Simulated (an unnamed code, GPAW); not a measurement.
## A script for ScCuO$_{2}$ (PBE in single-zeta orbitals)

These are simulated results from GPAW 26.7.0, not measurements. The cell was built from a prototype and was relaxed with r2SCAN in plane waves (unnamed code). It may be hypothetical. All runs are without spin polarisation.

The symmetry is R-3m (No. 166, trigonal); a = 3.177 Å, c = 14.775 Å in the conventional setting, 10.76 Å³ an atom. Around Cu lie 6 O at 2.30 Å; around Sc lie 6 O at 2.13 Å; around O lie 3 Sc at 2.13 Å and 3 Cu at 2.30 Å.

The basis is minimal: single zeta, one radial function for each shell that the log's basis lists. It describes the filled bands fairly and the empty ones poorly.

Input script:

```python
import json
from ase import Atoms
from gpaw import GPAW, PW, FermiDirac

atoms = Atoms(['Cu', 'Sc', 'O', 'O'],
              cell=[[1.58846144, 0.91709864, 4.92487503], [-1.58846144, 0.91709864, 4.92487503], [0.0, -1.83419728, 4.92487503]],
              scaled_positions=[[1.0, 0.0, 0.0], [0.5, 0.5, 0.5], [0.239392264, 0.239392264, 0.239392264], [0.760607736, 0.760607736, 0.760607736]],
              pbc=True)
calc = GPAW(mode='lcao', basis='sz(dzp)', h=0.2, xc='PBE', kpts={'size': (6, 6, 6), 'gamma': True},
            occupations=FermiDirac(0.02), maxiter=100, legacy_gpaw=True, txt='gpaw.txt')
atoms.calc = calc
res = {'energy': atoms.get_potential_energy(force_consistent=True)}
res['electrons'] = calc.get_number_of_electrons()
res['k'] = calc.get_ibz_k_points().tolist()
res['levels'] = [calc.get_eigenvalues(kpt=i).tolist() for i in range(len(res['k']))]
points = [[0.0, 0.0, 0.0], [0.5, 0.5, 0.5], [0.810215, 0.189785, 0.5], [0.5, -0.189785, 0.189785], [0.5, 0.0, 0.0], [0.344892, -0.344892, 0.0], [0.655108, 0.0, 0.344892], [0.5, 0.0, 0.5], [-0.052083, 0.255208, 0.255208]]
bands = calc.fixed_density(kpts=points, symmetry='off', txt='bands.txt')
res['points'] = [bands.get_eigenvalues(kpt=i).tolist() for i in range(len(points))]
json.dump(res, open('results.json', 'w'))
print('free energy (eV):', round(res['energy'], 5))
```

Command: `python run.py`.

The log gpaw.txt, trimmed of paths, versions and times, then the last line on the terminal. An iter line gives the energy in eV and the logarithms of the changes of orbitals (plane waves alone) and density (c: converged):

```
___ ___ ___ _ _ _
 |   |   |_  | | | |

 | | | | | . | | | |

 |__ |  _|___|_____|  26.7.0
 |___|_|

Input parameters:
  basis: sz(dzp)
  h: 0.2
  kpts: {gamma: True,
         size: (6, 6, 6)}
  maxiter: 100
  mode: lcao
  occupations: {fixmagmom: False,
                name: fermi-dirac,
                width: 0.02}
  xc: PBE

System changes: positions, numbers, cell, pbc, initial_charges, initial_magmoms

Initialize ...

species:
  Cu:
    name:    Copper
    Z:       29.0
    valence: 11
    core:    18
    charge:  0.0  # [|e|]
    compensation charges:
      type: gauss
      rc: 0.33  # [Å]
      lmax: 2
    cutoffs:
      filter: 2.06  # [Å]
      core: 2.43  # [Å]
    projectors
    | kind |    occ | energy [eV] | rcut [Å] |

    |------|--------|-------------|----------|

    |   4s |  1.000 |      -4.609 |    1.164 |

    |   4p |  0.000 |      -0.698 |    1.164 |

    |   3d | 10.000 |      -5.039 |    1.058 |

    |    s |        |      22.603 |    1.164 |

    |    p |        |      26.513 |    1.164 |

    |    d |        |      22.172 |    1.058 |

    LCAO basis set for Cu:
      Name: sz(dzp)
      Number of radial functions: 2
      Number of spherical harmonics: 6
        l=0, rc=8.9688 Bohr: 4s-sz confined orbital
        l=2, rc=5.1719 Bohr: 3d-sz confined orbital
      Number of RI-basis functions 0

  Sc:
    name:    Scandium
    Z:       21.0
    valence: 11
    core:    10
    charge:  0.0  # [|e|]
    compensation charges:
      type: gauss
      rc: 0.39  # [Å]
      lmax: 2
    cutoffs:
      filter: 2.14  # [Å]
      core: 1.08  # [Å]
    projectors
    | kind |    occ | energy [eV] | rcut [Å] |

    |------|--------|-------------|----------|

    |   3s |  2.000 |     -55.031 |    1.228 |

    |   4s |  2.000 |      -4.183 |    1.228 |

    |   3p |  6.000 |     -33.625 |    1.281 |

    |   4p |  0.000 |      -1.467 |    1.281 |

    |   3d |  1.000 |      -3.233 |    1.196 |

    |    d |        |      23.979 |    1.196 |

    LCAO basis set for Sc:
      Name: sz(dzp)
      Number of radial functions: 5
      Number of spherical harmonics: 13
        l=0, rc=3.6250 Bohr: 3s-sz confined orbital
        l=0, rc=10.2500 Bohr: 4s-sz confined orbital
        l=1, rc=4.1406 Bohr: 3p-sz confined orbital
        l=1, rc=13.3438 Bohr: 4p-sz confined orbital
        l=2, rc=7.4062 Bohr: 3d-sz confined orbital
      Number of RI-basis functions 0

  O:
    name:    Oxygen
    Z:       8.0
    valence: 6
    core:    2
    charge:  0.0  # [|e|]
    compensation charges:
      type: gauss
      rc: 0.21  # [Å]
      lmax: 2
    cutoffs:
      filter: 1.17  # [Å]
      core: 0.83  # [Å]
    projectors
    | kind |    occ | energy [eV] | rcut [Å] |

    |------|--------|-------------|----------|

    |   2s |  2.000 |     -23.961 |    0.688 |

    |   2p |  4.000 |      -9.029 |    0.598 |

    |    s |        |       3.251 |    0.688 |

    |    p |        |      18.182 |    0.598 |

    |    d |        |       0.000 |    0.619 |

    LCAO basis set for O:
      Name: sz(dzp)
      Number of radial functions: 2
      Number of spherical harmonics: 4
        l=0, rc=4.3438 Bohr: 2s-sz confined orbital
        l=1, rc=5.3906 Bohr: 2p-sz confined orbital
      Number of RI-basis functions 0

Reference energy: -69892.039564  # eV

Spin-paired calculation

Convergence criteria:
 Maximum [total energy] change in last 3 cyles: 0.0005 eV / valence electron
 Maximum integral of absolute [dens]ity change: 0.0001 electrons / valence electron
 Maximum integral of absolute [eigenst]ate change: 4e-08 eV^2 / valence electron
 Maximum number of scf [iter]ations: 100
 (Square brackets indicate name in SCF output, whereas a 'c' in
 the SCF output indicates the quantity has converged.)

Symmetries present (total): 12

  ( 1  0  0)  ( 1  0  0)  ( 0  1  0)  ( 0  1  0)  ( 0  0  1)  ( 0  0  1)
  ( 0  1  0)  ( 0  0  1)  ( 1  0  0)  ( 0  0  1)  ( 1  0  0)  ( 0  1  0)
  ( 0  0  1)  ( 0  1  0)  ( 0  0  1)  ( 1  0  0)  ( 0  1  0)  ( 1  0  0)

  ( 0  0 -1)  ( 0  0 -1)  ( 0 -1  0)  ( 0 -1  0)  (-1  0  0)  (-1  0  0)
  ( 0 -1  0)  (-1  0  0)  ( 0  0 -1)  (-1  0  0)  ( 0  0 -1)  ( 0 -1  0)
  (-1  0  0)  ( 0 -1  0)  (-1  0  0)  ( 0  0 -1)  ( 0 -1  0)  ( 0  0 -1)

216 k-points: 6 x 6 x 6 Monkhorst-Pack grid + [1/12,1/12,1/12]
32 k-points in the irreducible part of the Brillouin zone
       k-points in crystal coordinates                weights
   0:     0.00000000    0.00000000    0.00000000          1/216
   1:     0.16666667    0.00000000   -0.16666667          6/216
   2:     0.16666667    0.00000000    0.00000000          6/216
   3:     0.16666667    0.16666667   -0.16666667          6/216
   4:     0.16666667    0.16666667    0.00000000          6/216
   5:     0.16666667    0.16666667    0.16666667          2/216
   6:     0.33333333   -0.16666667   -0.16666667          6/216
   7:     0.33333333    0.00000000   -0.33333333          6/216
   8:     0.33333333    0.00000000   -0.16666667         12/216
   9:     0.33333333    0.00000000    0.00000000          6/216
          ...
  31:     0.50000000    0.50000000    0.50000000          1/216

Wave functions: LCAO
  Diagonalizer: Serial LAPACK
  Atomic Correction: dense with blas
  Data-type: complex

Occupation numbers: Fermi-Dirac:
  width: 0.0200  # eV

Eigensolver
   LCAO using direct dense diagonalizer

Densities:
  Coarse grid: 12*12*12 grid
  Fine grid: 24*24*24 grid
  Total Charge: 0.000000

Density mixing:
  Method: separate
  Backend: msr1
  Linear mixing parameter: 0.05
  old densities: 10
  Width of damping distribution: 1.1
  Damping of long wavelength oscillations: 20

Hamiltonian:
  XC and Coulomb potentials evaluated on a 24*24*24 grid
  Using the PBE Exchange-Correlation functional
  Interpolation: tri-quintic (5. degree polynomial)
  Poisson solver: FastPoissonSolver using
    Stencil: 12*3+1=37 point O(h^6) finite-difference Laplacian
    FFT axes: [np.int64(0), np.int64(1), np.int64(2)]
    FST axes: []

XC parameters: PBE with 2 nearest neighbor stencil

Total number of cores used: 1

Number of atoms: 4
Number of atomic orbitals: 27
Number of bands in calculation: 25
Number of valence electrons: 34
Bands to converge: occupied
Positions:
   0 Cu     1.588461    0.917099    4.924875    ( 0.0000,  0.0000,  0.0000)
   1 Sc     0.000000    0.000000    7.387313    ( 0.0000,  0.0000,  0.0000)
   2 O     -0.000000    0.000000    3.536931    ( 0.0000,  0.0000,  0.0000)
   3 O     -0.000000   -0.000000   11.237694    ( 0.0000,  0.0000,  0.0000)

Unit cell:
           periodic     x           y           z      points  spacing
  1. axis:    yes    1.588461    0.917099    4.924875    12     0.2254
  2. axis:    yes   -1.588461    0.917099    4.924875    12     0.2254
  3. axis:    yes    0.000000   -1.834197    4.924875    12     0.2254

  Lengths:   5.255347   5.255347   5.255347
  Angles:   35.186337  35.186337  35.186337

Effective grid spacing dv^(1/3) = 0.2921

iter:   1   -20.301676        c
iter:   2   -19.463531        c -1.23
iter:   3   -18.945676        c -1.28
iter:   4   -18.220424        c -1.44
iter:   5   -18.243579        c -1.73
iter:   6   -18.216702        c -2.04
iter:   7   -18.210098        c -2.46
iter:   8   -18.175819        c -2.56
iter:   9   -18.170190        c -2.83
iter:  10   -18.162288c       c -2.90
iter:  11   -18.159233c       c -3.21
iter:  12   -18.158910c       c -3.80
iter:  13   -18.158920c       c -4.75c

Converged after 13 iterations.

Energy contributions relative to reference atoms: (reference = -69892.039564)

Kinetic:        +39.297246
Potential:      -41.532934
External:        +0.000000
XC:             -28.325760
Entropy (-ST):   -0.000000
Local:          +12.402527
SIC:             +0.000000
--------------------------
Free energy:    -18.158920
Extrapolated:   -18.158920

Showing only first 2 kpts
 Kpt  Band  Eigenvalues  Occupancy
  0    15      7.70078    2.00000
  0    16      7.70078    2.00000
  0    17      8.90291    0.00020
  0    18     10.85893    0.00000

  1    15      7.95263    2.00000
  1    16      8.15376    2.00000
  1    17     10.45690    0.00000
  1    18     10.98007    0.00000

Fermi level: 8.71855

Gap: 0.383 eV
Transition (v -> c):
  (s=0, k=31, n=16, [0.50, 0.50, 0.50]) -> (s=0, k=0, n=17, [0.00, 0.00, 0.00])
Direct/indirect transitions are different
Direct gap: 1.160 eV
Transition at: (s=0, k=5, n=16, [0.17, 0.17, 0.17])

free energy (eV): -18.15892
```

The gap in the log is over the mesh alone; results.json adds the listed points. PBE in single-zeta orbitals gives a gap of 0.38 eV. On the same cell, plane-wave PBE (unnamed code, 10×10×10 k points and the special points) gives a gap of 0.92 eV and r2SCAN a gap of 1.36 eV; on shared hosts these took about 8.7 and 19 core-seconds on the 4-atom cell. Semilocal gaps usually lie below measured ones.
